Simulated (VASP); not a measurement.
# Pd (an interface model) in VASP: notebook

Runs on Pd (an interface model). Level: LDA. Tasks: relaxation of cell and atoms, single point.

All numbers are computed with VASP 6.6.1; they aren't measurements. Logs are shortened: lines on timing, memory, paths and dates and some standing lists are left out, and cuts for length are marked.

### 1 Starting point

The cell holds a interface, 11 atoms: a = 2.715 Å, b = 2.715 Å, c = 24.386 Å, α = 90.00°, β = 90.00°, γ = 120.00°.

The cell was built by a generator and needn't be a form met in nature.

### 2 Relaxation of cell and atoms, LDA

Input file INCAR:

```
SYSTEM = Pd
PREC     = Accurate       ! precision mode
ENCUT    = 520            ! plane-wave cutoff, eV
EDIFF    = 1E-6           ! SCF threshold, eV
ISMEAR   = 1              ! smearing method
SIGMA    = 0.1            ! smearing width, eV
LREAL    = .FALSE.        ! projectors in reciprocal space
LASPH    = .TRUE.         ! aspherical terms in the spheres
NELM     = 120            ! most SCF steps
ALGO     = Fast           ! electronic algorithm
ISIF     = 3              ! what is computed and relaxed
LWAVE    = .FALSE.        ! write WAVECAR
LCHARG   = .FALSE.        ! write CHGCAR
GGA      = CA             ! functional
IBRION   = 2              ! ionic algorithm
NSW      = 90             ! ionic steps
EDIFFG   = -0.01          ! ionic threshold
LATTICE_CONSTRAINTS= .FALSE. .FALSE. .TRUE.
KPAR     = 4
```

Input file KPOINTS:

```
regular mesh
0
G
  20 20 4
  0 0 0
```

Input file POSCAR:

```
Pd
1.0
    2.7151203200      0.0000000000      0.0000000000
   -1.3575602100      2.3513632300      0.0000000000
    0.0000000000      0.0000000000     24.3857516700
Pd
11
Direct
    0.0000000000      0.0000000000      0.0000000000
    0.3333330000      0.6666670000      0.0909090900
    0.6666670000      0.3333330000      0.1818181700
    0.0000000000      0.0000000000      0.2727272600
    0.3333330000      0.6666670000      0.3636363500
    0.6666670000      0.3333330000      0.4545454400
    0.0000000000      0.0000000000      0.5454545200
    0.3333330000      0.6666670000      0.6363636100
    0.6666670000      0.3333330000      0.7272727000
    0.0000000000      0.0000000000      0.8181817800
    0.3333330000      0.6666670000      0.9090908700
```

Potentials or basis: VASP PAW LDA potentials, release 64 (Pd).

On the command line:

```console
$ cat potpaw_LDA.64/Pd/POTCAR > POTCAR
$ mpirun -np 4 vasp_std > vasp.out
```

OUTCAR:

```text
SYSTEM = Pd
   PREC = Accurate
   ENCUT = 520
   EDIFF = 1E-6
   ISMEAR = 1
   LREAL = .FALSE.
   LASPH = .TRUE.
   NELM = 120
   ISIF = 3
   GGA = CA
   IBRION = 2
   NSW = 90
   EDIFFG = -0.01

 ion  position               nearest neighbor table
   1  0.000  0.000  0.000-   2 2.72  11 2.72   2 2.72   2 2.72  11 2.72  11 2.72
   2  0.333  0.667  0.091-   3 2.72   3 2.72   1 2.72   1 2.72   1 2.72   3 2.72
   3  0.667  0.333  0.182-   2 2.72   2 2.72   4 2.72   4 2.72   4 2.72   2 2.72
   4  0.000  0.000  0.273-   5 2.72   3 2.72   5 2.72   3 2.72   5 2.72   3 2.72
   5  0.333  0.667  0.364-   6 2.72   4 2.72   6 2.72   4 2.72   4 2.72   6 2.72
   6  0.667  0.333  0.455-   7 2.72   5 2.72   5 2.72   7 2.72   7 2.72   5 2.72
   7  0.000  0.000  0.545-   6 2.72   8 2.72   6 2.72   6 2.72   8 2.72   8 2.72
   8  0.333  0.667  0.636-   9 2.72   7 2.72   9 2.72   7 2.72   7 2.72   9 2.72
   9  0.667  0.333  0.727-  10 2.72   8 2.72   8 2.72  10 2.72  10 2.72   8 2.72
  10  0.000  0.000  0.818-   9 2.72  11 2.72   9 2.72   9 2.72  11 2.72  11 2.72
  11  0.333  0.667  0.909-  10 2.72   1 2.72  10 2.72  10 2.72   1 2.72   1 2.72

  LATTYP: Found a hexagonal cell.
 ALAT       =     2.7151203200
 C/A-ratio  =     8.9814626226

  Lattice vectors:

 A1 = (   2.7151203200,   0.0000000000,   0.0000000000)
 A2 = (  -1.3575602100,   2.3513632300,   0.0000000000)
 A3 = (   0.0000000000,   0.0000000000,  24.3857516700)

Analysis of symmetry for initial positions (statically):
=====================================================================
 Subroutine PRICEL returns:
 Original cell was already a primitive cell.

 Routine SETGRP: Setting up the symmetry group for a
 hexagonal supercell.

 Subroutine GETGRP returns: Found 12 space group operations
 (whereof  6 operations were pure point group operations)
 out of a pool of 24 trial point group operations.

The static configuration has the point symmetry C_3v.
 The point group associated with its full space group is D_3d.

Analysis of symmetry for dynamics (positions and initial velocities):
=====================================================================
 Subroutine PRICEL returns:
 Original cell was already a primitive cell.

 Routine SETGRP: Setting up the symmetry group for a
 hexagonal supercell.

 Subroutine GETGRP returns: Found 12 space group operations
 (whereof  6 operations were pure point group operations)
 out of a pool of 24 trial point group operations.

The dynamic configuration has the point symmetry C_3v.
 The point group associated with its full space group is D_3d.

 Subroutine INISYM returns: Found 12 space group operations
 (whereof  6 operations are pure point group operations),
 and found     1 'primitive' translations

----------------------------------------------------------------------------------------

                                     Primitive cell

  volume of cell :     155.6843

  direct lattice vectors                    reciprocal lattice vectors
     2.715120320  0.000000000  0.000000000     0.368307803  0.212642612  0.000000000
    -1.357560210  2.351363230  0.000000000     0.000000000  0.425285208  0.000000000
     0.000000000  0.000000000 24.385751670     0.000000000  0.000000000  0.041007553

  length of vectors
     2.715120320  2.715120396 24.385751670     0.425285220  0.425285208  0.041007553

  position of ions in fractional coordinates (direct lattice)
     0.000000000  0.000000000  0.000000000
     0.333333000  0.666667000  0.090909090
     0.666667000  0.333333000  0.181818170
     0.000000000  0.000000000  0.272727260
     0.333333000  0.666667000  0.363636350
     0.666667000  0.333333000  0.454545440
     0.000000000  0.000000000  0.545454520
     0.333333000  0.666667000  0.636363610
     0.666667000  0.333333000  0.727272700
     0.000000000  0.000000000  0.818181780
     0.333333000  0.666667000  0.909090870

  ion indices of the primitive-cell ions
   primitive index   ion index
                 1           1
                 2           2
                 3           3
                 4           4
                 5           5
                 6           6
                 7           7
                 8           8
                 9           9
                10          10
                11          11

[... 28 lines left out ...]
  0.000000  0.000000  0.000000      1.000000
  0.050000 -0.000000  0.000000      6.000000
  0.100000  0.000000  0.000000      6.000000
  0.150000  0.000000  0.000000      6.000000
  0.200000  0.000000  0.000000      6.000000
  0.250000 -0.000000  0.000000      6.000000
[... 16 lines left out ...]
  0.200000  0.100000  0.000000     12.000000
  0.250000  0.100000  0.000000     12.000000
 [... further k-points ...]
   k-points           NKPTS =    165   k-points in BZ     NKDIM =    165   number of bands    NBANDS=     66
   number of dos      NEDOS =    301   number of ions     NIONS =     11
   total plane-waves  NPLWV =  76800
   dimension x,y,z NGX =    20 NGY =   20 NGZ =  192
   dimension x,y,z NGXF=    40 NGYF=   40 NGZF=  384
   ions per type =              11
   NGX,Y,Z   is equivalent  to a cutoff of  12.25, 12.25, 13.09 a.u.
   NGXF,Y,Z  is equivalent  to a cutoff of  24.49, 24.49, 26.18 a.u.
 SYSTEM =  Pd
   PREC   = accura    normal or accurate (medium, high low for compatibility)
   ISTART =      0    job   : 0-new  1-cont  2-samecut
   ICHARG =      2    charge: 1-file 2-atom 10-const
   ISPIN  =      1    spin polarized calculation?
   LNONCOLLINEAR =      F non collinear calculations
   LSORBIT =      F    spin-orbit coupling
   LASPH  =      T    aspherical Exc in radial PAW
   ENCUT  =  520.0 eV  38.22 Ry    6.18 a.u.   5.05  5.05 45.34*2*pi/ulx,y,z
   NELM   =    120;   NELMIN=  2; NELMDL= -5     # of ELM steps
   EDIFF  = 0.1E-05   stopping-criterion for ELM
   LREAL  =      F    real-space projection
   EDIFFG = -.1E-01   stopping-criterion for IOM
   NSW    =     90    number of steps for IOM
   IBRION =      2    ionic relax: 0-MD 1-quasi-New 2-CG
   NFREE  =      1    steps in history (QN), initial steepest desc. (CG)
   ISIF   =      3    stress and relaxation
   ISYM   =      2    0-nonsym 1-usesym 2-fastsym
   POTIM  = 0.5000    time-step for ionic-motion
   TEBEG  =    0.0;   TEEND  =   0.0 temperature during run
   PSTRESS=    0.0 pullay stress
   NELECT =     110.0000    total number of electrons
   NUPDOWN=      -1.0000    fix difference up-down
   EMIN   =  10.00;   EMAX   =-10.00  energy-range for DOS
   EFERMI =   0.00;   METHOD = LEGACY
   ISMEAR =     1;   SIGMA  =   0.10  broadening in eV -4-tet -1-fermi 0-gaus
   EFERMI_NEDOS =   21; number of points for ismear=-14 and -15
   IALGO  =     68    algorithm
   IMIX   =      4    mixing-type and parameters
     AMIX     =   0.40;   BMIX     =  1.00
     AMIX_MAG =   1.60;   BMIX_MAG =  1.00
  volume/ion in A,a.u.               =      14.15        95.51
  Fermi-wavevector in a.u.,A,eV,Ry     =   1.458112  2.755431 28.927200  2.126089
  Thomas-Fermi vector in A             =   2.574834
   LORBIT       =      0    0 simple, 1 ext, 2 COOP (PROOUT), +10 PAW based schemes
   GGA     = CA    functional components
   LHFCALC =     F    Hartree Fock is set to
   AEXX    =    0.0000 exact exchange contribution
   IVDW    =     0    specifies the selected vdW correction
   LEPSILON=     F    determine dielectric tensor
   LRPA    =     F    only Hartree local field effects (RPA)
 conjugate gradient relaxation of ions
 non-spin polarized calculation
 RMM-DIIS sequential band-by-band and
 Methfessel and Paxton  Order N= 1 SIGMA  =   0.10
  energy-cutoff  :      520.00
  volume of cell :      155.68
 maximum number of plane-waves:      4236
   NGX = 11   NGY = 11   NGZ = 91

--------------------------------------- Ionic step        1  -------------------------------------------

 number of electron     110.0000003 magnetization

 Free energy of the ion-electron system (eV)
  ---------------------------------------------------
  ext. energy  EPLUGINS =         0.00000000
  ---------------------------------------------------
  free energy    TOTEN  =       -71.36071835 eV

  energy without entropy =      -71.35803335  energy(sigma->0) =      -71.35982335

------------------------ aborting loop because EDIFF is reached ----------------------------------------

  FORCE on cell =-STRESS in cart. coord.  units (eV):
  Direction    XX          YY          ZZ          XY          YZ          ZX
  --------------------------------------------------------------------------------------
  -------------------------------------------------------------------------------------
  Total        0.0227002      0.0227002      0.4880482     -0.0000000      0.0000000      0.0000000
  in kB        0.2336118      0.2336118      5.0225968     -0.0000000      0.0000000      0.0000000
  external PRESSURE =       1.8299401 kB  Pullay stress =       0.0000000 kB
[... 116 lines left out ...]
  FREE ENERGIE OF THE ION-ELECTRON SYSTEM (eV)
  ---------------------------------------------------
  free  energy   TOTEN  =       -71.3620067488 eV

  energy  without entropy=      -71.3593206047  energy(sigma->0) =      -71.36111137

[... ionic steps 4 to 10 ...]

--------------------------------------- Ionic step       11  -------------------------------------------

 number of electron     110.0000000 magnetization

------------------------ aborting loop because EDIFF is reached ----------------------------------------
[... 85 lines left out ...]
--------------------------------------- Ionic step       13  -------------------------------------------

 number of electron     110.0000000 magnetization

 Free energy of the ion-electron system (eV)
  ---------------------------------------------------
  ext. energy  EPLUGINS =         0.00000000
  ---------------------------------------------------
  free energy    TOTEN  =       -71.36329210 eV

  energy without entropy =      -71.36077837  energy(sigma->0) =      -71.36245419

 E-fermi :  10.2823     XC(G=0): -13.7621

 val. band max:       10.2817522732   @ k =   0.2500   0.2000   0.5000
 cond. band min:      10.2825164834   @ k =   0.3000   0.0000   0.0000
 fundamental gap:      0.0007642102
 Fermi energy:        10.2822756164

 k-point     1 :       0.0000    0.0000    0.0000
  band No.  band energies     occupation
      1       2.7384      2.00000
      2       3.0382      2.00000
      3       3.0536      2.00000
      4       3.8490      2.00000
      5       3.8493      2.00000
      6       4.5959      2.00000
[... 1645 lines left out ...]
     65      16.2370      0.00000
     66      16.3693      0.00000

 [... further k-points ...]

------------------------ aborting loop because EDIFF is reached ----------------------------------------

  FORCE on cell =-STRESS in cart. coord.  units (eV):
  Direction    XX          YY          ZZ          XY          YZ          ZX
  --------------------------------------------------------------------------------------
  -------------------------------------------------------------------------------------
  Total       -0.2179752     -0.2179752     -0.0045723      0.0000000      0.0000000      0.0000000
  in kB       -2.2398878     -2.2398879     -0.0469845      0.0000000      0.0000000      0.0000000
  external PRESSURE =      -1.5089201 kB  Pullay stress =       0.0000000 kB
[... 26 lines left out ...]
  FREE ENERGIE OF THE ION-ELECTRON SYSTEM (eV)
  ---------------------------------------------------
  free  energy   TOTEN  =       -71.3632920978 eV

  energy  without entropy=      -71.3607783655  energy(sigma->0) =      -71.36245419

 reached required accuracy - stopping structural energy minimisation
```

Wall time 38 min (4 MPI ranks of Intel Xeon 6975P-C (Granite Rapids), shared host); peak memory 1 GiB.

Results:

```yaml
Free_energy: -71.3633 eV
Relaxed_volume: 14.17 Å³/atom
Relaxed_cell: a = 2.715 Å, b = 2.715 Å, c = 24.422 Å, α = 90.00°, β = 90.00°, γ = 120.00°
Space_group_after_relaxing_to_0.05_Å: P-3m1 (No. 164)
Energy_gained_by_relaxing: 0.2 meV/atom
Ionic_steps: 13
Pressure_after_relaxing: -0.2 GPa
Largest_force_after_relaxing: 0.007 eV/Å
Band_gap_on_the_k_mesh: none (metal or under the smearing width)
```

Forces on the atoms (eV/Å):
```
Pd   0.000  0.000 -0.004
Pd   0.000  0.000  0.002
Pd   0.000  0.000  0.000
Pd   0.000  0.000  0.003
Pd   0.000  0.000 -0.007
Pd   0.000  0.000  0.000
Pd   0.000  0.000  0.007
Pd   0.000  0.000 -0.003
Pd   0.000  0.000  0.000
Pd   0.000  0.000 -0.002
Pd   0.000  0.000  0.004
```

Step by step:
```csv
step,energy change (eV),largest force (eV/Å),pressure (GPa),volume (Å³)
1,0.0000,0.0895,0.18,155.68
2,-0.0013,0.0573,-0.30,156.02
3,-0.0013,0.0495,-0.41,156.09
4,-0.0019,0.0367,-0.27,156.00
5,-0.0020,0.0456,-0.15,155.91
6,-0.0022,0.0232,-0.11,155.89
7,-0.0023,0.0309,-0.07,155.86
8,-0.0024,0.0223,-0.21,155.96
9,-0.0024,0.0257,-0.26,155.99
10,-0.0024,0.0233,-0.23,155.97
11,-0.0025,0.0157,-0.16,155.92
12,-0.0025,0.0116,-0.13,155.90
13,-0.0026,0.0072,-0.15,155.92
```

Final structure:
```
Pd
1.0
     2.71512    0.00000    0.00000
    -1.35756    2.35136    0.00000
     0.00000    0.00000   24.42208
Pd
11
Direct
  0.00000 0.00000 0.00045
  0.33333 0.66667 0.09171
  0.66667 0.33333 0.18236
  0.00000 0.00000 0.27307
  0.33333 0.66667 0.36385
  0.66667 0.33333 0.45455
  0.00000 0.00000 0.54524
  0.33333 0.66667 0.63602
  0.66667 0.33333 0.72673
  0.00000 0.00000 0.81739
  0.33333 0.66667 0.90864
```

[end of part 1 of 2]
